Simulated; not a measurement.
Method: DFT PBE, scalar-relativistic, plane waves, PAW. Settings: cutoff 420 eV, Γ-centred meshes spaced at most about 0.3 Å⁻¹, and about 0.25 Å⁻¹ or finer for metals (2π included), Gaussian smearing. Cells run with spin keep no moment; the others have no spin polarisation.

Temperature and zero-point effects are left out.

Compare these two cells of NaHf3NbBi3, each relaxed at this level.

A.

```xyz
8
Lattice="5.9543 0.0000 0.0000 0.0000 5.9543 0.0000 0.0000 0.0000 5.9543" Properties=species:S:1:pos:R:3 pbc="T T T"
Na    2.9771    2.9771    2.9771
Hf    2.9771    0.0000    0.0000
Hf    0.0000    2.9771    0.0000
Hf    0.0000    0.0000    2.9771
Nb    0.0000    0.0000    0.0000
Bi    0.0000    2.9771    2.9771
Bi    2.9771    0.0000    2.9771
Bi    2.9771    2.9771    0.0000
```

B.

```xyz
8
Lattice="3.2385 1.8697 5.3050 -3.2385 1.8697 5.3050 0.0000 -3.7395 5.3050" Properties=species:S:1:pos:R:3 pbc="T T T"
Na    0.0000    0.0000    7.9574
Hf    0.0000    1.8697    5.3050
Hf   -1.6192   -0.9349    5.3050
Hf    1.6192   -0.9349    5.3050
Nb    0.0000    0.0000    0.0000
Bi    0.0000   -1.8697    2.6525
Bi    1.6192    0.9349    2.6525
Bi   -1.6192    0.9349    2.6525
```

Question: Which form is favoured at zero pressure, and by what margin per atom?

Answer: B is lower, by 73 meV/atom. A has space group Pm-3m (No. 221), 26.4 Å³/atom and no gap on its mesh; B has space group R-3m (No. 166), 24.1 Å³/atom and no gap. Counting all near atoms (those within 1.25 times the shortest distance at each site), A has Na 6, Hf 6, Nb 6, Bi 6 and B has Na 12, Hf 12, Nb 12, Bi 12. The denser one is the lower, and pressure would at first widen the difference. Even the lower one lies +0.36 eV/atom against the reference forms of the elements (uncorrected), so neither is stable at this level. Both come from invented guesses. The lowest form computed isn't among them: it has space group R-3m (No. 166), 23.9 Å³/atom and lies 192 meV/atom below the best shown.

These runs have no spin–orbit coupling, which can matter for Bi and Hf. Cells relaxed within their symmetry can be saddle points. Some candidate types were left out of the draw beforehand, so a known form may be missing.
